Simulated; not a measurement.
Crystal: VSe.

```
V Se
1.0
     3.31951    3.31951    0.00000
    -3.31951    3.31951    0.00000
     0.00000    0.00000    3.31951
V Se
2 2
Direct
  0.00000 0.00000 0.00000
  0.50000 0.50000 0.00000
  0.50000 0.00000 0.50000
  0.00000 0.50000 0.50000
```

The cell comes from a database or a generator and needn't be the stable form of this composition.

The cell isn't the ideal one: another cell of the same crystal, with 4 atoms.

Base run:

```yaml
Program: an electronic-structure code
Functional: PBE
Potentials_or_basis: built-in PAW
Cutoff: 420 eV
Density_cutoff: 1680 eV
k_mesh: 4 × 4 × 6
Occupations: gaussian, width 0.05 eV
Spin: collinear spin, ferrimagnetic start
Starting_moments: "[2.0, -1.0, 0.0, 0.0] μB"
Hubbard_terms: V d U = 4 eV
```

Its results: band gap on the k mesh none (metal or under the smearing width); pressure 5.4 GPa; net moment 0.04 μB per cell; site moments V +2.69, -2.67; Se -0.01, +0.01 μB.

Question: The run is repeated on the same cell with these changes: hubbard terms from V d U = 4 eV to V d U = 2 eV. What comes out?

Answer: Band gap on the k mesh none (metal or under the smearing width); pressure -2.8 GPa; net moment 0.18 μB per cell; site moments V +2.77, -2.65; Se +0.02, -0.01 μB.

Caveats: the magnetic or orbital state may not be the lowest.

Not every run made on this cell is shown here.

Of two timed runs behind this (PBE+U single point; inputs of 4 atoms), the shorter took 2.9 min of wall time and the longer 5.1 min, on 2 threads of Intel Xeon at 2.7 GHz. Launch command: `dft run input.yaml --threads 2 --pin off --max-ram 5632MiB --backend cpu --events-out ev --progress --plain --runs-dir out`. The hosts were shared, so the times are rough. The program was a development build.
